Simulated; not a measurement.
Computed with an electronic-structure code, DFT PBE+D3(BJ), scalar-relativistic, plane waves, PAW. All cells share a 420 eV cutoff and Γ-centred k meshes spaced at most about 0.3 Å⁻¹ (about 0.25 or finer for metals, 2π included). No spin polarisation.

Temperature and zero-point effects are left out.

**Question.** Order these relaxed structures of BC by energy, lowest first, with the energy over the lowest of them.
1. Space group C2/m (No. 12), monoclinic, a = 4.742 Å, b = 2.758 Å, c = 4.894 Å, β = 109.2°. Around B lie 3 C at 1.57–1.60 Å and 1 C at 1.86 Å; around C lie 3 B at 1.57–1.60 Å, 1 C at 1.78 Å and 1 B at 1.86 Å.
2. Space group P-6m2 (No. 187), hexagonal, a = 2.714 Å, c = 2.382 Å. B is surrounded by 3 C at 1.57 Å; C has 3 B at 1.57 Å.

**Answer.** 1 (0 meV/atom), 2 (145 meV/atom). Counting C atoms around B (those within 1.25 times the shortest such distance or 1.15 times the sum of covalent radii, 1.27 where that leaves under three; a plus sign parts nearer from farther groups): cell 1 has B 3+1; cell 2 has B 3. Origin: cell 1, invented, then shaken at random and relaxed again; cell 2, invented. Even the lowest of the cells shown lies +0.31 eV/atom against the elements.

In P-6m2 an odd number of electrons in the primitive cell allows no gap without spin; a larger cell or a magnetic state could open one. Cells relaxed within their symmetry can be saddle points. Some candidate types were left out of the draw beforehand, so a known form may be missing.
